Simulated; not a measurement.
**Is this BeZn5Te6 structure a true minimum?**

The structure comes from a generated guess, relaxed at this level; another structure or a mixture of phases may lie lower.

Level of theory: DFT PBE, scalar-relativistic, plane waves, PAW. Plane waves to 420 eV, a k mesh through Γ of 6×6×2 on the computed 12-atom cell and Gaussian smearing (0.02 eV); no spin polarisation.

The cell below (12 atoms, space group P-4m2 (No. 115)) is relaxed within its symmetry.

```
Be Zn Te
1.0
     4.30341    0.00000    0.00000
     0.00000    4.30341    0.00000
     0.00000    0.00000   18.34264
Be Zn Te
1 5 6
Direct
  0.00000 0.00000 0.00000
  0.50000 0.50000 0.15798
  0.00000 0.00000 0.32894
  0.50000 0.50000 0.50000
  0.00000 0.00000 0.67106
  0.50000 0.50000 0.84202
  0.50000 0.00000 0.07178
  0.00000 0.50000 0.24341
  0.50000 0.00000 0.41447
  0.00000 0.50000 0.58553
  0.50000 0.00000 0.75659
  0.00000 0.50000 0.92822
```

For the test it was strained at random (σ = 1.5 % a component), the atoms were moved at random (σ = 0.10 Å), and all was relaxed again on a coarse 4×4×1 mesh (in the run’s order of axes) with 0.10 eV smearing, with no symmetry imposed.

These runs have no spin–orbit coupling, which can matter for Te.

Question: Is the structure stable against such a distortion?

Answer: It returns, within 1 meV/atom of the unmoved cell on that mesh and with the same symmetry when read at 0.1 Å. No instability shows in this cell; modes of other wave vectors, which need another repeat, aren't tested.

Wall times with 12 atoms in the input, where recorded: PBE single point, 6 s; PBE cell relaxation (2 runs), 78 s to 2.2 min each. They ran on one thread of AMD EPYC 9R45 (Zen 5). Launch command: `dft run input.yaml --threads 1 --pin off --max-ram 2560MiB --backend cpu --events-out ev --progress --plain --runs-dir out`. This isn't a like-for-like benchmark. The hosts were shared, and the program was a development build.
